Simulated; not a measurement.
O started on a Zn site in wurtzite ZnO, 96 atoms, charge +2

Theory: DFT, PBEsol, PAW, plane waves.

Command:

```sh
dft run in.yaml --threads 8 --pin off --max-ram 118750MiB --runs-dir r --events-out ev --progress --plain --backend cuda --devices 0, --max-vram 170GiB
```

The input less its lattice and atoms (starting moments on atoms near the defect: 2 μB in all):

```yaml
crystal:
  symmetry: { detect: false }
kpoints:
  mp_grid: { grid: [1, 1, 1], shift: [0.25, 0.25, 0.25] }
hamiltonian:
  xc: pbesol
total_charge: 2
magnetization:
  spin_polarized: true
scf:
  occupations: { method: fermi_dirac, width: 0.01 }
relax:
  f_tol: 0.03
  max_steps: 80
  escape_saddle: false
  adjacent_minimum: "off"
output:
  forces: true
  eigenvalues: true
  populations: true
  charged_corrections: { epsilon: 8.3 }
```

Start:

```xyz
96
Lattice="9.6898 0.0000 0.0000 0.0000 11.1888 0.0000 0.0000 0.0000 10.4290" Properties=species:S:1:pos:R:3 pbc="T T T"
Zn    1.5915    0.9383    2.5907
Zn    1.6095    0.9373    7.8069
Zn    9.6873    3.7356    2.5960
Zn    0.0326    3.7193    7.8349
Zn    4.8289    0.9402    2.5787
Zn    4.8403    0.9641    7.8253
Zn    3.2438    3.7591    2.5734
Zn    3.2321    3.7148    7.8251
Zn    1.6477    6.4889    2.5774
Zn    1.6123    6.5422    7.8245
Zn    0.0183    9.2959    2.5835
Zn    9.6710    9.3147    7.8291
Zn    8.0848    0.9323    2.5715
Zn    8.0811    0.9317    7.8231
Zn    6.4636    3.7202    2.5662
Zn    6.4490    3.7361    7.8198
Zn    4.8395    6.4895    2.5761
Zn    4.8162    6.5426    7.8100
Zn    3.2108    9.3345    2.6315
Zn    3.2247    9.3397    7.7807
Zn    8.0684    6.5320    2.6157
Zn    8.0793    6.5487    7.8100
Zn    6.4619    9.3087    2.5980
Zn    6.4355    9.3249    7.8177
Zn    0.0202    1.8996    5.1815
Zn    0.0095    1.8460    0.0018
Zn    3.2261    1.8703    5.1954
Zn    3.2170    1.8710    0.0418
Zn    1.5882    4.6584    5.2064
Zn    1.6251    4.6697   10.4202
Zn    0.0195    7.4485    5.1792
Zn    0.0057    7.4664    0.0429
Zn    6.4737    1.8771    5.2181
Zn    6.4519    1.8290    0.0167
Zn    4.8540    4.6786    0.0194
Zn    3.2338    7.4600    5.2001
Zn    3.2247    7.4426    0.0148
Zn    1.6192   10.2922    5.1988
Zn    1.6336   10.2704    0.0147
Zn    8.0575    4.6616    5.2161
Zn    8.0867    4.6842   10.4097
Zn    6.4368    7.4852    5.2092
Zn    6.4359    7.4301   10.3857
Zn    4.8307   10.2543    5.2187
Zn    4.8464   10.2699    0.0047
Zn    8.0779   10.2660    5.1983
Zn    8.0814   10.2706   10.4064
O     0.0256    1.8772    1.9705
O     0.0008    1.8447    7.1982
O     3.1963    1.8515    2.0127
O     3.2141    1.8833    7.1846
O     1.6308    4.6901    1.9289
O     1.6170    4.6494    7.1981
O     0.0176    7.4502    1.9848
O     0.0062    7.4607    7.1886
O     6.4527    1.8707    1.9490
O     6.4254    1.8639    7.1838
O     4.8799    4.6719    1.9870
O     4.8451    4.6905    7.2206
O     3.2381    7.4274    1.9782
O     3.2515    7.4548    7.2064
O     1.5884   10.2692    1.9664
O     1.6171   10.2543    7.1991
O     8.0703    4.6656    1.9607
O     8.0616    4.6508    7.1863
O     6.4802    7.4594    1.9673
O     6.4415    7.4828    7.1733
O     4.8418   10.2779    1.9926
O     4.8592   10.2421    7.1768
O     8.1056   10.2569    1.9683
O     8.0502   10.2627    7.1799
O     1.6282    0.9521    4.5966
O     1.6568    0.9367    9.7793
O     9.6565    3.7277    4.5543
O     0.0009    3.7414    9.7598
O     4.8559    0.9632    4.5678
O     4.8491    0.9415    9.7902
O     3.2177    3.7150    4.5921
O     3.2318    3.7108    9.7630
O     1.6181    6.5287    4.5387
O     1.6481    6.5248    9.7970
O     0.0091    9.3038    4.5749
O     9.6890    9.2917    9.7821
O     8.0644    0.9207    4.5899
O     8.0727    0.9306    9.7900
O     6.4830    3.7312    4.5680
O     6.4318    3.6957    9.8203
O     4.8458    6.5526    4.5226
O     4.8574    6.5295    9.7664
O     3.2435    9.3089    4.5709
O     3.2738    9.3236    9.7976
O     8.0635    6.5295    4.5553
O     8.0358    6.4971    9.7744
O     6.4150    9.3541    4.5805
O     6.4819    9.3027    9.7845
O     4.8040    4.6743    5.1809
```

Steps:

```
 step  energy less the first (eV)  largest force component (eV/Å)
start                       0.000                           1.136
    1                      -0.494                           0.949
    2                      -1.081                           0.953
    3                      -1.353                           1.388
    4                      -1.663                           0.535
    5                      -1.915                           0.702
    6                      -1.948                           0.386
    7                      -1.948                           0.150
    8                      -1.962                           0.178
    9                      -1.969                           0.067
   10                      -1.974                           0.162
   11                      -1.979                           0.038
   12                      -1.980                           0.035
   13                      -1.981                           0.111
   14                      -1.981                           0.022
   15                      -1.981                           0.022
```

End:

```xyz
96
Lattice="9.6898 0.0000 0.0000 0.0000 11.1888 0.0000 0.0000 0.0000 10.4290" Properties=species:S:1:pos:R:3 pbc="T T T"
Zn    1.6107    0.9354    2.5956
Zn    1.5826    0.9167    7.8592
Zn    0.0095    3.7286    2.6075
Zn    9.6805    3.7118    7.8373
Zn    4.8730    0.9233    2.5882
Zn    4.8739    0.9208    7.8529
Zn    3.2984    3.7686    2.3124
Zn    3.2318    3.7210    7.8508
Zn    1.6024    6.5499    2.5924
Zn    1.6061    6.5483    7.8446
Zn    9.6801    9.3295    2.5902
Zn    9.6798    9.3188    7.8207
Zn    8.0733    0.9319    2.6092
Zn    8.0761    0.9145    7.8144
Zn    6.4866    3.7239    2.5918
Zn    6.4761    3.7227    7.7664
Zn    4.8454    6.5167    2.4952
Zn    4.8298    6.5226    7.8111
Zn    3.2285    9.3310    2.5991
Zn    3.2228    9.3360    7.8240
Zn    8.0792    6.5148    2.5942
Zn    8.0603    6.5155    7.8091
Zn    6.4653    9.3186    2.5939
Zn    6.4519    9.3073    7.8142
Zn    9.6743    1.8625    5.2198
Zn    9.6831    1.8635    0.0106
Zn    3.2558    1.5041    5.3488
Zn    3.2343    1.8344    0.0034
Zn    1.4707    4.8122    5.3130
Zn    1.5998    4.6761   10.4208
Zn    9.6247    7.4855    5.2152
Zn    9.6745    7.4645   10.4231
Zn    6.4786    1.8654    5.2165
Zn    6.4780    1.8599   10.4147
Zn    4.8911    4.6666   10.2867
Zn    3.1616    7.5072    5.2346
Zn    3.2225    7.4749   10.4204
Zn    1.5755   10.2324    5.2097
Zn    1.6078   10.2460    0.0074
Zn    8.0653    4.6350    5.1979
Zn    8.0842    4.6637   10.4164
Zn    6.4393    7.3892    5.2094
Zn    6.4706    7.4647   10.4170
Zn    4.8740   10.2051    5.2153
Zn    4.8506   10.2419    0.0011
Zn    8.0456   10.2335    5.2127
Zn    8.0734   10.2567   10.4224
O     0.0026    1.8680    1.9843
O     0.0015    1.8590    7.1905
O     3.2437    1.8754    2.0144
O     3.2245    1.8533    7.2198
O     1.6353    4.6734    1.9947
O     1.6240    4.6621    7.2216
O     9.6807    7.4677    1.9662
O     9.6818    7.4549    7.1854
O     6.4688    1.8527    1.9509
O     6.4656    1.8451    7.1842
O     4.9230    4.6738    1.8729
O     4.8404    4.6485    7.4328
O     3.2220    7.4656    1.9699
O     3.2207    7.4677    7.1870
O     1.6136   10.2632    1.9814
O     1.6071   10.2598    7.1819
O     8.1099    4.6648    1.9529
O     8.1005    4.6567    7.1702
O     6.4669    7.4545    1.9711
O     6.4429    7.4454    7.1677
O     4.8467   10.2493    1.9761
O     4.8409   10.2576    7.1851
O     8.0684   10.2600    1.9671
O     8.0659   10.2411    7.1832
O     1.6146    0.9413    4.5785
O     1.6121    0.9267    9.8209
O     0.0727    3.7267    4.5864
O     0.0103    3.7228    9.8018
O     4.8742    0.9031    4.5725
O     4.8497    0.9239    9.8140
O     3.4976    4.2970    4.5354
O     3.2155    3.7111    9.8543
O     1.5729    6.5803    4.5708
O     1.6080    6.5351    9.8073
O     9.6659    9.3288    4.5652
O     9.6876    9.3251    9.7923
O     8.0883    0.8982    4.5824
O     8.0880    0.9248    9.7861
O     6.6249    3.6166    4.4936
O     6.5080    3.7046    9.7655
O     4.7448    6.5366    4.4986
O     4.8412    6.5652    9.8048
O     3.2210    9.3429    4.5793
O     3.2243    9.3353    9.7941
O     8.0548    6.5013    4.5709
O     8.0721    6.5260    9.7809
O     6.4482    9.2514    4.5735
O     6.4623    9.3244    9.7870
O     4.5496    4.8474    5.0030
```

The run converged.

Time: 23 s of wall time on one NVIDIA GB200 with 8 processor threads, on a host shared with other runs; peak host memory 2.1 GiB.

(1) How much energy did the relaxation gain, and which atom moved most?

The moment started at 2 μB and ended at 1.9 μB; no other spin state is shown. The program warned that the state may not be the lowest. The one k point has no symmetry partners, which can distort the end along one axis.

## Answers

(1) 1.98 eV in 15 steps, from a start with small random displacements; atom 78 (O) moved 0.65 Å, the median atom 0.04 Å (drift of the whole cell removed).
